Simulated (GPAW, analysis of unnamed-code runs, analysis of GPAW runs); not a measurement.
**N-H pair in ZnO: local vibrational mode against experiment (GPAW)**

Aim: the local vibrational mode of the N-H pair in ZnO, to be set beside the measurement. Set-up: PBE, plane waves 500 eV, 72-site cell, PBE lattice, k: the zone centre alone. The model is a cell of 72 host atoms with N put on another atom's site and H put in between. The frequencies come from force constants among the defect atom and its neighbours, with the masses of the isotopes named. A local or semilocal functional is the cheapest first rung.

Measured beforehand: N-H stretch, 1H: 3150.6 cm⁻¹, by FTIR absorption (quoted in “Hydrogen-related defects in hydrothermally grown ZnO studied by Fourier Transform Infrared Spectroscopy”, 2010, Halvard Haug, quoting earlier work (2007)). N-D stretch, 2H: 2339.7 cm⁻¹, by FTIR absorption (quoted in “Hydrogen-related defects in hydrothermally grown ZnO studied by Fourier Transform Infrared Spectroscopy”, 2010, Halvard Haug, quoting earlier work (2007)). The runs below try to reproduce this.

Calculated with GPAW 26.7.0; GPAW plane-wave PAW DFT, PBE; relaxation of all atoms of a defect supercell.

### 1. The starting structure

The cell holds 73 atoms: 36 Zn, 35 O, 1 N and 1 H. Its edges and angles: a = 9.799 Å, b = 9.799 Å, c = 10.541 Å, α = 90.0°, β = 90.0°, γ = 120.0°. It derives from ZnO (space group P6_3mc). Nearest the centre at fractional (0.502, 0.584, 0.424): N36 at 0.51 Å, H73 at 0.51 Å, Zn46 at 1.86 Å, Zn38 at 1.88 Å, Zn33 at 1.90 Å, Zn14 at 2.50 Å, O60 at 2.85 Å, O68 at 2.86 Å.

The host's primitive cell comes from a first run (GPAW plane-wave PAW DFT, PBE; relaxation of cell and atoms of a defect-free cell): vectors of 3.266, 3.266 and 5.271 Å. That is 12.18 Å³ an atom, 2.3 % over the diffraction cell's volume. The supercell is built on it.

### 2. Relaxation, charge 0

Every later number rests on the structure around the defect, so the atoms are relaxed at the host's lattice first.

File run.py:

```python
import numpy as np
from ase.io import read, write
from ase.parallel import parprint, world
from gpaw import GPAW, PW
from ase.optimize import BFGS

atoms = read('POSCAR')
calc = GPAW(mode=PW(500),
            xc='PBE',
            kpts={'size': (1, 1, 1), 'gamma': True},
            occupations={'name': 'fermi-dirac', 'width': 0.01},
            nbands=332,
            convergence={'density': 1e-05, 'forces': 0.001},
            maxiter=150,
            symmetry='off',
            txt='gpaw.txt')
atoms.calc = calc
opt = BFGS(atoms, trajectory='relax.traj', logfile='-')
done = opt.run(fmax=0.01, steps=80)
parprint('Converged:', done)
energy = atoms.get_potential_energy()
forces = atoms.get_forces()
parprint(f'Energy: {energy:.6f} eV, largest force {np.linalg.norm(forces, axis=1).max():.4f} eV/A')
calc.write('gs.gpw')
write('final.xyz', atoms)
for s in range(calc.get_number_of_spins()):
    parprint('Levels (eV), spin', s, calc.get_eigenvalues(kpt=0, spin=s)[-16:].round(3))
```

File POSCAR:

```
Zn O  Zn O  Zn O  Zn O  Zn O  Zn O  Zn O  Zn O  Zn O  N  Zn O  Zn O  Zn O  Zn O  Zn O  Zn O  Zn O  Zn O  Zn O  H 
 1.0000000000000000
     9.7993846098364799    0.0000000000000000    0.0000000000000000
    -4.8996923049182399    8.4863913106907063   -0.0000000059827576
     0.0000000000000000   -0.0000000073719128   10.5410797372057701
 Zn  O   Zn  O   Zn  O   Zn  O   Zn  O   Zn  O   Zn  O   Zn  O   Zn  O   N   Zn  O   Zn  O   Zn  O   Zn  O   Zn  O   Zn  O   Zn  O   Zn  O   Zn  O   H  
   2   2   2   2   2   2   2   2   2   2   2   2   2   2   2   2   2   1   1   2   2   2   2   2   2   2   2   2   2   2   2   2   2   2   2   2   2   1
Direct
  0.1105655553941833  0.2239175777852746  0.2496897525208339
  0.2237104118240412  0.1123951830523209  0.0013276732830111
  0.2212376639367885  0.1117104077262889  0.1908747491654170
  0.1107530663605049  0.2238273922839967  0.4403499634541564
  0.1128077514587559  0.2223274367429487  0.7488252282995779
  0.2201862642407898  0.1106632807444667  0.5007427503503278
  0.2235300018251469  0.1134658008547798  0.6895488201507982
  0.1094421720538445  0.2208822893191407  0.9382226059799970
  0.1093714780116134  0.5541092178861893  0.2487865130648156
  0.2211980127302316  0.4440812354527272 -0.0017570300496685
  0.2228260709967922  0.4429854226173608  0.1886581835671499
  0.1130818236929431  0.5556708627475523  0.4401340988890857
  0.1101651679295778  0.5569441055066482  0.7497718466033730
  0.2236910269900400  0.4436911555875354  0.4994064436204225
  0.2228615333720594  0.4467117081913797  0.6897439911947684
  0.1112424083863529  0.5576401881468298  0.9392472843503842
  0.1095492317583174  0.8891990823202061  0.2489510189191015
  0.2216800580276974  0.7764876790071448 -0.0016399359892316
  0.2230657322802139  0.7800939958000334  0.1892560988011855
  0.1128227696557180  0.8910961148369692  0.4391480927494481
  0.1096209211868039  0.8896422625358855  0.7494743853154628
  0.2221107700025463  0.7758613657479801  0.4991673289675177
  0.2209770743234935  0.7760265977011358  0.6906983844311155
  0.1112534149732919  0.8909713891966261  0.9397609133662387
  0.4453608328122656  0.2241920236963995  0.2509898049364598
  0.5548504347050303  0.1121571385002249  0.0012047866742178
  0.5572163841314576  0.1128707193846199  0.1905172535813904
  0.4455074078602196  0.2212342905002993  0.4404170798654957
  0.4452218287376924  0.2218588449177992  0.7515951245336419
  0.5536635276001658  0.1111647876548924  0.5005912919240392
  0.5562554937702416  0.1133337036490124  0.6889658965306225
  0.4433338504622036  0.2215547793653741  0.9378087741040303
  0.4460375186613229  0.5549092495101815  0.2495549784603014
  0.5576798599188715  0.4450954925309977  0.0006720621793324
  0.5538744112993479  0.4443645796235733  0.1883542411612594
  0.4455034588826749  0.5578977159774895  0.4393377699451026
  0.4467481168830739  0.5563529106397956  0.7501801266751239
  0.5562682852670808  0.4456840909668237  0.5015564089727088
  0.5540900617846655  0.4447561629469444  0.6906055632800231
  0.4454987228409656  0.5552168680602179  0.9409745790032418
  0.4434138601989390  0.8895015867663704  0.2512934268340749
  0.5534166203677414  0.7760133997508418 -0.0005267170891307
  0.5574865555401318  0.7778940051569917  0.1902286019676605
  0.4467200638803766  0.8901103117699070  0.4390000266950670
  0.4449293458049610  0.8911300185523217  0.7500085064649509
  0.5534944562747829  0.7759008412840550  0.4994622499927932
  0.5548792694329084  0.7756699961385231  0.6902450415264813
  0.4434406626380877  0.8866560607052083  0.9400884854646302
  0.7790511353434371  0.2216109597733126  0.2488507468093798
  0.8866722292112541  0.1106884359867995 -0.0001553619097653
  0.8887722062739924  0.1108123805033466  0.1913613845750794
  0.7788511083610531  0.2232197983871719  0.4411122631666941
  0.7769883186182095  0.2232457551172042  0.7511554256332476
  0.8865763865683249  0.1095837322328794  0.5000899649492151
  0.8895248483091367  0.1120108111483541  0.6877335165099844
  0.7767092669183311  0.2234888396165626  0.9392566138417248
  0.7786427390660718  0.5567349961318692  0.2515704774791877
  0.8897272436981257  0.4431487459919369 -0.0008330805111010
  0.8882199219218827  0.4445209039944030  0.1912588935231429
  0.7765028422914533  0.5539385802684954  0.4381662080740763
  0.7760024493144427  0.5546126144128296  0.7511917900120352
  0.8869829575236559  0.4435232244634529  0.4988293924234014
  0.8868394341329874  0.4427129455770767  0.6901403464827380
  0.7788054844648842  0.5542528050101870  0.9392142432400726
  0.7797568101491466  0.8887708679517524  0.2499193875670478
  0.8904502091880299  0.7773519323691113 -0.0009272096451163
  0.8904961379751887  0.7773414827076257  0.1902510104641257
  0.7792603202274320  0.8882283895323982  0.4387866971331046
  0.7794785505656238  0.8883492782342547  0.7497159785064225
  0.8877564829906346  0.7767250498075020  0.4983439888142325
  0.8865398319191711  0.7764735940991530  0.6895173694962952
  0.7794206624319279  0.8908745156142670  0.9402974100716722
  0.5602776831335228  0.6121850871599578  0.4094614999061938
```

Command:

```console
$ OMP_NUM_THREADS=1 mpirun -n 4 gpaw python run.py > stdout
```

What it wrote:

```text
__  _  _
 | _ |_)|_||  |
 |__||  | ||/\| - 26.7.0

Input parameters:
  mode=PW(ecut=500.0),
  convergence={'density': 1e-05, 'forces': 0.001},
  kpts=MonkhorstPack(size=(1, 1, 1), gamma=True),
  maxiter=150,
  nbands=332,
  occupations=Occupations(name='fermi-dirac', width=0.01),
  symmetry=Symmetry(point_group=False, time_reversal=False),
  xc=XC(name='PBE')

Diagonalizing LCAO Hamiltonian
Converting LCAO to pw mode

            O       O       O

            ZnO     ZnO     ZnO

              ZnO     ZnO     ZnO
                 O       O       O
            O  ZZn  O  ZZn  O  ZZn
                   O       O       O
              O  Zn   N HZn   O  Zn
            Zn      Zn      Zn
               OO  Zn  OO  Zn ZnO  Zn
              Zn      Zn
                Zn      Zn      Zn
               Zn      Zn      Zn
                 ZnO     ZnO     ZnO

                   Zn      Zn      Zn

Atoms  # Å, Bohr magnetons
|    | symbol |         x |        y |         z |    initial magnetic moments |
|----|--------|-----------|----------|-----------|-----------------------------|
|  0 |     Zn | -0.013653 | 1.900252 |  2.632000 | ( 0.0000,  0.0000,  0.0000) |
|  1 |     Zn |  1.641523 | 0.953830 |  0.013995 | ( 0.0000,  0.0000,  0.0000) |
|  2 |      O |  1.620646 | 0.948018 |  2.012026 | ( 0.0000,  0.0000,  0.0000) |
|  3 |      O | -0.011373 | 1.899487 |  4.641764 | ( 0.0000,  0.0000,  0.0000) |
|  4 |     Zn |  0.016111 | 1.886758 |  7.893426 | ( 0.0000,  0.0000,  0.0000) |
|  5 |     Zn |  1.615474 | 0.939132 |  5.278369 | ( 0.0000,  0.0000,  0.0000) |
|  6 |      O |  1.634509 | 0.962915 |  7.268589 | ( 0.0000,  0.0000,  0.0000) |
|  7 |      O | -0.009789 | 1.874494 |  9.889879 | ( 0.0000,  0.0000,  0.0000) |
|  8 |     Zn | -1.643191 | 4.702388 |  2.622478 | ( 0.0000,  0.0000,  0.0000) |
|  9 |     Zn | -0.008257 | 3.768647 | -0.018521 | ( 0.0000,  0.0000,  0.0000) |
| 10 |      O |  0.013066 | 3.759348 |  1.988661 | ( 0.0000,  0.0000,  0.0000) |
| 11 |      O | -1.614484 | 4.715640 |  4.639489 | ( 0.0000,  0.0000,  0.0000) |
| 12 |     Zn | -1.649304 | 4.726446 |  7.903405 | ( 0.0000,  0.0000,  0.0000) |
| 13 |     Zn |  0.018084 | 3.765337 |  5.264283 | ( 0.0000,  0.0000,  0.0000) |
| 14 |      O | -0.004844 | 3.790970 |  7.270646 | ( 0.0000,  0.0000,  0.0000) |
| 15 |      O | -1.642158 | 4.732353 |  9.900681 | ( 0.0000,  0.0000,  0.0000) |
| 16 |     Zn | -3.283287 | 7.546091 |  2.624213 | ( 0.0000,  0.0000,  0.0000) |
| 17 |     Zn | -1.632223 | 6.589578 | -0.017287 | ( 0.0000,  0.0000,  0.0000) |
| 18 |      O | -1.636314 | 6.620183 |  1.994964 | ( 0.0000,  0.0000,  0.0000) |
| 19 |      O | -3.260503 | 7.562190 |  4.629095 | ( 0.0000,  0.0000,  0.0000) |
[...]
| 35 |      N |  1.632133 | 4.734538 |  4.631094 | ( 0.0000,  0.0000,  0.0000) |
[...]
| 72 |      H |  2.490858 | 5.195242 |  4.316166 | ( 0.0000,  0.0000,  0.0000) |

Unit cell  # Å
| periodic |         x |         y |         z |   lengths |     angles |
|----------|-----------|-----------|-----------|-----------|------------|
|      yes |  9.799385 |  0.000000 |  0.000000 |  9.799385 |  90.000000 |
|      yes | -4.899692 |  8.486391 | -0.000000 |  9.799277 |  90.000000 |
|      yes |  0.000000 | -0.000000 | 10.541080 | 10.541080 | 120.000365 |

Number of symmetries: 1
Symmetry operations  # r_c * U_cc + t_c -> r_c
|   | kind |            matrix            |
|---|------|------------------------------|
| 0 |  E   |  1, 0, 0,  0, 1, 0,  0, 0, 1 |

BZ-sampling:
  Number of BZ points: 1
  Number of IBZ points: 1

  Monkhorst-Pack size: [1, 1, 1]
  Monkhorst-Pack shift: [0, 0, 0]

K-points  # in reciprocal-cell coordinates
|   |                                coordinates |     weight |
|---|--------------------------------------------|------------|
| 0 | (  0.00000000,   0.00000000,   0.00000000) | 1.00000000 |

Plane wave coefficients: 11129
Cutoff: 500.0 eV

Spin-components: 1 (collinear spins)
Bands:           332
Projectors:      399
Spin-degeneracy: 2
Datatype:        float64

Density:
  Valence electrons: 648.0
  Components: 1
  Grid points: [54 54 56]
  Charge: 0.0  # |e|

Potential:
  Grid points: [54 54 56]

species:
  Zn:
    name:    Zinc
    Z:       30.0
    valence: 12
    core:    18
    charge:  0.0  # [|e|]
    compensation charges:
      type: gauss
      rc: 0.37  # [Å]
      lmax: 2
    cutoffs:
      filter: 2.14  # [Å]
      core: 2.28  # [Å]
    projectors
    | kind |    occ | energy [eV] | rcut [Å] |
    |------|--------|-------------|----------|
    |   4s |  2.000 |      -5.977 |    1.286 |
    |   4p |  0.000 |      -1.117 |    1.270 |
    |   3d | 10.000 |     -10.142 |    1.180 |
    |    s |        |      21.234 |    1.286 |
    |    p |        |      26.095 |    1.270 |
    |    d |        |      17.070 |    1.180 |

    Using partial waves for Zn as LCAO basis

  O:
    name:    Oxygen
    Z:       8.0
    valence: 6
    core:    2
    charge:  0.0  # [|e|]
    compensation charges:
      type: gauss
      rc: 0.21  # [Å]
      lmax: 2
    cutoffs:
      filter: 1.17  # [Å]
      core: 0.83  # [Å]
    projectors
    | kind |    occ | energy [eV] | rcut [Å] |
[...]
|iter:  40| | -318.501842c| -7.75c| -6.46c|-3.49c|

Converged in 40 steps
SCF loop duration: 168.761 s (4.219 s/step)
Energy contributions relative to reference atoms: (reference = -1831931.801712)

Energy contributions:
  Kinetic:         637.674452
  Coulomb:        -529.736359
  Zero:              0.433082
  External:          0.000000
  Xc:             -426.873017
  Entropy:          -0.000000
  Spinorbit:         0.000000
  ----------------------------
  Free energy:    -318.501842
  Extrapolated:   -318.501842

dipole moment: (-0.336710, 0.227329, -33.065863)  # |e|*Ang

Fermi level: 4.252
Eigenvalues  # (at kpt = [0.000, 0.000, 0.000])
| band index |      eig [eV] | occ [0-2] |
|------------|---------------|-----------|
[...]
|        ... |               |           |
[...]
Gap: 0.633 eV
Transition (v -> c):
  (s=0, k=0, n=323, [0.00, 0.00, 0.00]) -> (s=0, k=0, n=324, [0.00, 0.00, 0.00])
No difference between direct/indirect transitions

Forces  # eV/Ang
|        x |        y |        z |
|----------|----------|----------|
[...]
O       O       O

            ZnO     ZnO     ZnO
                        O       O
              ZnO     Zn      Zn
                         O       O
            O  ZZn  O  ZZn  O  ZZn
                   O       O       O
              O   Zn  N  Zn   O  Zn
            Zn      Zn      Zn
              ZnO  Zn  OO  Zn ZnO  Zn
                      Zn
               ZZn     ZZn     ZZn

                 ZnO     ZnO     ZnO

                   Zn      Zn      Zn

Atoms  # Å, Bohr magnetons
|    | symbol |         x |        y |         z |    initial magnetic moments |
|----|--------|-----------|----------|-----------|-----------------------------|
[...]
| 35 |      N |  1.800686 | 4.812087 |  4.559831 | ( 0.0000,  0.0000,  0.0000) |
[...]
| 61 |     Zn |  6.567879 | 3.786473 |  5.265401 | ( 0.0000,  0.0000,  0.0000) |
[...]
| 63 |      O |  4.906818 | 4.717393 |  9.908813 | ( 0.0000,  0.0000,  0.0000) |
| 64 |     Zn |  3.223412 | 7.531234 |  2.652937 | ( 0.0000,  0.0000,  0.0000) |
| 65 |     Zn |  4.886177 | 6.593722 |  0.028389 | ( 0.0000,  0.0000,  0.0000) |
| 66 |      O |  4.865218 | 6.581926 |  2.024193 | ( 0.0000,  0.0000,  0.0000) |
| 67 |      O |  3.230826 | 7.557784 |  4.656741 | ( 0.0000,  0.0000,  0.0000) |
| 68 |     Zn |  3.280120 | 7.570552 |  7.916861 | ( 0.0000,  0.0000,  0.0000) |
| 69 |     Zn |  4.859739 | 6.578292 |  5.278161 | ( 0.0000,  0.0000,  0.0000) |
| 70 |      O |  4.889502 | 6.595455 |  7.271760 | ( 0.0000,  0.0000,  0.0000) |
| 71 |      O |  3.271741 | 7.550084 |  9.908342 | ( 0.0000,  0.0000,  0.0000) |
| 72 |      H |  2.656523 | 5.298864 |  4.242446 | ( 0.0000,  0.0000,  0.0000) |

Unit cell  # Å
| periodic |         x |         y |         z |   lengths |     angles |
|----------|-----------|-----------|-----------|-----------|------------|
|      yes |  9.799385 |  0.000000 |  0.000000 |  9.799385 |  90.000000 |
|      yes | -4.899692 |  8.486391 | -0.000000 |  9.799277 |  90.000000 |
|      yes |  0.000000 | -0.000000 | 10.541080 | 10.541080 | 120.000365 |

Initialization done in: 1.589 s

convergence criteria:
- Maximum integral of absolute [dens]ity change: 1e-05 electrons / valence electron
- Maximum change in the atomic [forces] across last 2 cycles: 0.001 eV/Ang OR
Maximum error relative to the maximum force is below inf
- Maximum [total energy] change in last 3 cyles: 0.0005 eV / valence electron
- Maximum integral of absolute [eigenst]ate change: 4e-08 eV^2 / valence electron
maximum number of iterations: 150

SCF iterations
|iter     | |      energy | eigst |  dens |force |
|---------|-|-------------|-------|-------|------|
|iter:   1| | -318.501900c| -4.19 |       |      |
[...]
|iter:   3| |-1928.444719 | +2.68 | -4.54 |      |
[...]
|iter:   8| | -311.278529 | -0.21 | -1.72 |      |
|iter:   9| | -315.943501 | -0.66 | -1.98 |      |
|iter:  10| | -317.507254 | -1.11 | -2.26 |      |
|iter:  11| | -318.119991 | -1.41 | -2.50 |      |
|iter:  12| | -318.334537 | -1.57 | -2.74 |      |
[...]
|iter:  23| | -318.501675c| -3.76 | -5.11c|      |
[...]
|iter:  32| | -318.501958c| -5.46 | -4.41 |      |
|iter:  33| | -318.501921c| -5.61 | -4.27 |      |
|iter:  34| | -318.501906c| -5.71 | -4.43 |      |
|iter:  35| | -318.501907c| -6.03 | -4.64 |      |
|iter:  36| | -318.501902c| -5.90 | -4.68 |      |
|iter:  37| | -318.501903c| -6.34 | -5.05c|      |
|iter:  38| | -318.501903c| -6.92 | -5.20c|      |
|iter:  39| | -318.501902c| -7.02 | -5.50c|      |
|iter:  40| | -318.501902c| -7.61c| -6.18c|-2.19 |
|iter:  41| | -318.501903c| -7.97c| -6.49c|-3.66c|

Converged in 41 steps
SCF loop duration: 176.778 s (4.312 s/step)
Energy contributions relative to reference atoms: (reference = -1831931.801712)

Energy contributions:
  Kinetic:         637.670621
  Coulomb:        -529.732952
  Zero:              0.433085
  External:          0.000000
  Xc:             -426.872657
  Entropy:          -0.000000
  Spinorbit:         0.000000
  ----------------------------
  Free energy:    -318.501903
  Extrapolated:   -318.501903

dipole moment: (-0.341761, 0.224489, -33.046493)  # |e|*Ang

Fermi level: 4.246
Eigenvalues  # (at kpt = [0.000, 0.000, 0.000])
| band index |      eig [eV] | occ [0-2] |
|------------|---------------|-----------|
[...]
|        ... |               |           |
[...]
|        327 |         7.863 |     0.000 |
|        328 |         7.916 |     0.000 |
|        329 |         7.935 |     0.000 |
|        330 |         7.981 |     0.000 |
|        331 |         8.006 |     0.000 |

Gap: 0.633 eV
Transition (v -> c):
  (s=0, k=0, n=323, [0.00, 0.00, 0.00]) -> (s=0, k=0, n=324, [0.00, 0.00, 0.00])
No difference between direct/indirect transitions

Forces  # eV/Ang
|        x |        y |        z |
|----------|----------|----------|
[...]
|  0.00233 |  0.00056 |  0.00035 |  # Zn  68
|  0.00081 | -0.00135 | -0.00473 |  # Zn  69
| -0.00285 | -0.00199 | -0.00149 |  # O   70
| -0.00585 | -0.00728 |  0.00206 |  # O   71
| -0.00171 |  0.00118 | -0.00226 |  # H   72

# Writing to gs.gpw (mode='')
```

It took 60 min on 4 MPI ranks of Arm Neoverse V1, shared host; peak memory 1.9 GiB; 4 h of CPU time.

The steps of the relaxation (22 of 31):

| step | energy less that of the first step (eV) |
| --- | --- |
| 0 | 0.0000 |
| 1 | -0.1479 |
| 3 | -0.4113 |
| 4 | -0.4765 |
| 6 | -0.5123 |
| 7 | -0.5266 |
| 9 | -0.5465 |
| 10 | -0.5516 |
| 11 | -0.5565 |
| 13 | -0.5629 |
| 14 | -0.5645 |
| 16 | -0.5672 |
| 17 | -0.5680 |
| 19 | -0.5690 |
| 20 | -0.5696 |
| 21 | -0.5701 |
| 23 | -0.5709 |
| 24 | -0.5712 |
| 26 | -0.5716 |
| 27 | -0.5717 |
| 29 | -0.5719 |
| 30 | -0.5719 |

The atoms that moved most (Å):

| atom | dx | dy | dz | length |
| --- | --- | --- | --- | --- |
| H73 | 0.166 | 0.104 | -0.075 | 0.209 |
| N36 | 0.168 | 0.078 | -0.073 | 0.199 |
| Zn46 | -0.090 | 0.078 | 0.096 | 0.153 |
| Zn38 | 0.002 | -0.130 | 0.077 | 0.151 |
| Zn33 | -0.107 | -0.043 | -0.086 | 0.144 |
| Zn14 | 0.099 | 0.073 | -0.041 | 0.130 |
| O11 | -0.087 | -0.029 | -0.047 | 0.103 |
| O47 | -0.016 | 0.055 | 0.061 | 0.084 |

The atoms nearest to the centre after the run:

| atom | distance (Å) |
| --- | --- |
| N36 | 0.311 |
| H73 | 0.723 |
| Zn46 | 1.995 |
| Zn38 | 1.996 |
| Zn33 | 2.010 |
| Zn14 | 2.367 |
| O60 | 2.855 |
| O68 | 2.856 |

Neighbours of the added atoms: H73: N36 1.03, Zn38 2.09, Zn46 2.09 Å.

(Part 1 of 2 ends here.)

[Logs are printed without paths, hosts, clocks, repeated set-up lines and the standing remarks that a program may print on its own settings, such as how far it seeks lower states.]

[Hosts, paths, dates, database ids (printed as entryN), source tags and the programs' standing remarks are cut or masked in the printed files.]

[For some hosts the program warned that the k-mesh of the response run may be too coarse for force constants and the static dielectric constant; such warnings are not shown here.]
